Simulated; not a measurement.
**MnAl: response to biaxial strain in the a-b plane**

Computed with an electronic-structure code (DFT PBEsol, scalar-relativistic, plane waves, PAW, unless a step's input says otherwise).

**1. The starting structure**

It takes space group P4/mmm (No. 123, tetragonal). The conventional cell has a = 2.733 Å, b = 2.733 Å, c = 3.409 Å, α = 90.00°, β = 90.00°, γ = 90.00°. Around Mn (site symmetry 4/mmm) lie 8 Al at 2.58 Å and 4 Mn at 2.73 Å. Al (site symmetry 4/mmm) has 8 Mn at 2.58 Å and 4 Al at 2.73 Å as nearest neighbours.

As a file:

```
Mn Al
1.0
     2.73313    0.00000    0.00000
     0.00000    2.73313    0.00000
     0.00000    0.00000    3.40861
Mn Al
1 1
Direct
  0.50000 0.50000 0.50000
  0.00000 0.00000 0.00000
```

It goes back to a database entry, which need not be the stable form.

This cell was relaxed beforehand with the same method: volume 12.73 Å³/atom, gap on the mesh none (metal), site moments up to 2.2 μB.

The unstrained cell was computed beforehand with the same settings: E(σ→0) = -4393.7505 eV for 2 atoms, gap none (metal).

**2. At -1.0 %**

Input file input.yaml:

```yaml
crystal:
  lattice:
    - [2.7058002787, 0.0, 0.0]
    - [0.0, 2.7058002787, 0.0]
    - [0.0, 0.0, 3.4290635122]
  atoms:
    - { symbol: Mn, position: [0.5, 0.5, 0.5], spin: 2.43 }
    - { symbol: Al, position: [0.0, 0.0, 0.0] }
basis:
  ecutwfc: 420
kpoints:
  mp_grid: { grid: [16, 16, 12] }
hamiltonian:
  xc: pbesol
scf:
  occupations: { method: gaussian, width: 0.1 }
output:
  forces: true
  stress: true
  eigenvalues: true
  populations: true
magnetization:
  spin_polarized: true
relax:
  adjacent_minimum: "off"
  f_tol: 0.008
  max_steps: 40
  cell: { stress_tol: 0.05, fix: [a, b, gamma] }
```

What time and memory should one allow on 1 thread of an Arm CPU, shared host?

About 2 min, with a peak of 0.51 GiB.
